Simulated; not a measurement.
Level of theory: DFT PBE, scalar-relativistic, plane waves, PAW. Several structures of Si3AsF were relaxed, and the powder pattern of one of them was computed from 10° to 70° in 2θ (λ = 1.5406 Å; lines under 1 % are left out).

Cu Kα1 powder pattern (kinematic, no thermal factors).
2θ (°) (relative intensity): 19.90 (10), 28.29 (60), 34.83 (100), 40.43 (79), 45.45 (6), 50.08 (23), 58.51 (51), 62.44 (4), 66.24 (9), 69.93 (40)

Problem. Which structure gives it?
1. Space group P-6m2 (No. 187), hexagonal, a = 4.109 Å, c = 5.667 Å. Si on a site of symmetry 3m is surrounded by 1 Si at 2.44 Å, 3 Si at 2.67 Å, 3 F at 2.67 Å and 3 As at 2.87 Å; As is surrounded by 8 Si at 2.83–2.87 Å; around F lie 3 Si at 2.37 Å and 6 Si at 2.67 Å (long contacts); 1 more site not described.
2. Space group Pm-3m (No. 221), cubic, a = 4.458 Å. Around Si lie 2 F at 2.23 Å, 4 As at 3.15 Å and 8 Si at 3.15 Å; around As lie 12 Si at 3.15 Å; F is surrounded by 6 Si at 2.23 Å.
3. Space group R3m (No. 160), trigonal, a = 5.010 Å, c = 15.486 Å. Si is surrounded by 1 F at 2.21 Å, 1 As at 2.45 Å and 4 Si at 2.46–2.55 Å; As is surrounded by 3 Si at 2.45 Å and 3 F at 2.90 Å; F is surrounded by 3 Si at 2.21 Å and 3 As at 2.90 Å.
4. Space group P6/mmm (No. 191), hexagonal, a = 5.268 Å, c = 4.245 Å. Si has 2 As at 2.63 Å and 4 Si at 2.63 Å; around As lie 2 F at 2.12 Å and 6 Si at 2.63 Å; around F lie 2 As at 2.12 Å.

Solution. 2. Its strongest line, at 2θ = 34.83°, has d = λ/(2 sin θ) = 2.574 Å and is the (1 1 1) reflection of the conventional Pm-3m cell with a = 4.458 Å. The others have their strongest lines at 40.7° (1); 23.5° (3); 20.9° (4).

The cells needn't be stable.
